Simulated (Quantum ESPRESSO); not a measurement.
**TiP in Quantum ESPRESSO: the effect of target pressure**

TiP:

```
Ti P
1.0
     0.00000    2.77530    2.77530
     2.77530    0.00000    2.77530
     2.77530    2.77530    0.00000
Ti P
1 1
Direct
  0.50000 0.50000 0.50000
  0.25000 0.25000 0.25000
```

The cell was built by a generator and needn't be a form met in nature.

Alike in all runs:

| Property | Result |
| --- | --- |
| Program | Quantum ESPRESSO 7.5 |
| Task | phonons |
| Functional | PBEsol |
| Potentials or basis | GBRV 1.5 PBEsol |
| Cutoff | 612 eV |
| Density cutoff | 4898 eV |
| k mesh | 8 × 8 × 8 |
| Occupations | cold, width 0.2 eV |
| Spin | no spin polarisation |

Each run relaxes the cell or the atoms first.

```csv
target pressure,relaxed volume (Å³/atom),highest phonon frequency (cm⁻¹)
0 GPa,20.66,379
5 GPa,?,?
10 GPa,18.89,431
20 GPa,17.64,473
40 GPa,15.90,543
```

Problem. What does the run with target pressure 5 GPa give?

Solution. Relaxed volume 19.68 Å³/atom; highest phonon frequency 407 cm⁻¹.

Worked out: In Murnaghan's law V^(-B') rises as a straight line in P. The other rows fit best with B' = 3.3, V0 = 20.66 Å³/atom and B0 = 96 GPa, which gives 19.69 Å³/atom at 5 GPa, against the run's 19.68. A parabola through the other rows of the highest phonon frequency, of slope 5.04 cm⁻¹ per GPa there, gives 405 cm⁻¹, against the run's 407.

Caveats: the cell is more than 3 GPa from zero pressure, which shifts response properties (some runs); the mesh is thin for the phonons of a metal (some runs); the volume moved by over 15 % at a fixed basis, so the end points are rough (some runs).

Run times: 5 timed runs behind this (PBEsol phonon) needed 2.9 to 3.4 min of wall time each (median 3.1 min), on one thread of Arm Neoverse V2. The hosts were shared with other jobs, which can slow a run.
